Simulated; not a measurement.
## In4Sb3N (ordering on zincblende): the band gap by level of theory

All numbers come from an electronic-structure code. No magnetic order. The prototype was imposed, so other structures may be more stable.

The cell is an ordered 8-atom cell of In4Sb3N on the zincblende lattice (P-4m2); cell and atoms were relaxed with r2SCAN. The symmetry is P-4m2 (No. 115, tetragonal); a = 4.367 Å, c = 12.216 Å in the conventional setting, 29.12 Å³ an atom. N is surrounded by 4 In at 2.36 Å; In is surrounded by 2 N at 2.36 Å and 2 Sb at 2.80 Å; Sb is surrounded by 4 In at 2.78–2.80 Å; In is surrounded by 4 Sb at 2.78–2.79 Å; Sb is surrounded by 4 In at 2.79 Å.

```cif
data_structure
_symmetry_space_group_name_H-M 'P-4m2'
_symmetry_Int_Tables_number 115
_cell_length_a 4.3669
_cell_length_b 4.3669
_cell_length_c 12.2159
_cell_angle_alpha 90.000
_cell_angle_beta 90.000
_cell_angle_gamma 90.000
_cell_volume 232.96
loop_
_atom_site_label
_atom_site_type_symbol
_atom_site_symmetry_multiplicity
_atom_site_Wyckoff_symbol
_atom_site_fract_x
_atom_site_fract_y
_atom_site_fract_z
_atom_site_occupancy
N1 N 1 a 0.00000 0.00000 0.00000 1
In1 In 2 g 0.00000 0.50000 0.92688 1
Sb1 Sb 2 f 0.50000 0.50000 0.78341 1
In2 In 2 g 0.50000 0.00000 0.64283 1
Sb2 Sb 1 d 0.00000 0.00000 0.50000 1
```

Gaps on the r2SCAN cell, each the least over its mesh and the special points:

| level | k mesh | gap (eV) | kind | edges | least direct gap (eV) | rough cost |
| --- | --- | --- | --- | --- | --- | --- |
| PBE | 6×6×2 | none (overlap 0.52) | – | – | – | 70 core-seconds |
| PBE+SOC | 6×6×2 | none (overlap 0.47) | – | – | – | 5 core-minutes |
| r2SCAN | 6×6×2 | none (overlap 0.35) | – | – | – | 50 core-seconds |

All runs use a smearing of 0.02 eV.
Wave cutoffs: 420 eV, 500 eV (r2SCAN).
Costs come from shared machines and give only the order; PBE's includes the band path. The runs had 4 threads of Arm Neoverse V2, on a shared host.

With r2SCAN the bands overlap by 0.35 eV (counted from 1, band 51 peaks at Γ and band 52 bottoms out at X): no gap. With PBE+SOC the bands overlap by 0.47 eV (counted from 1, band 102 peaks at Z and band 103 bottoms out at X): no gap.

No level opens a gap, but no hybrid is among them, and semilocal functionals can close a real gap.

Only the levels marked +SOC include spin-orbit coupling.

Where bands overlap the cell is a metal at that level, and these k meshes limit energies, forces and stress.
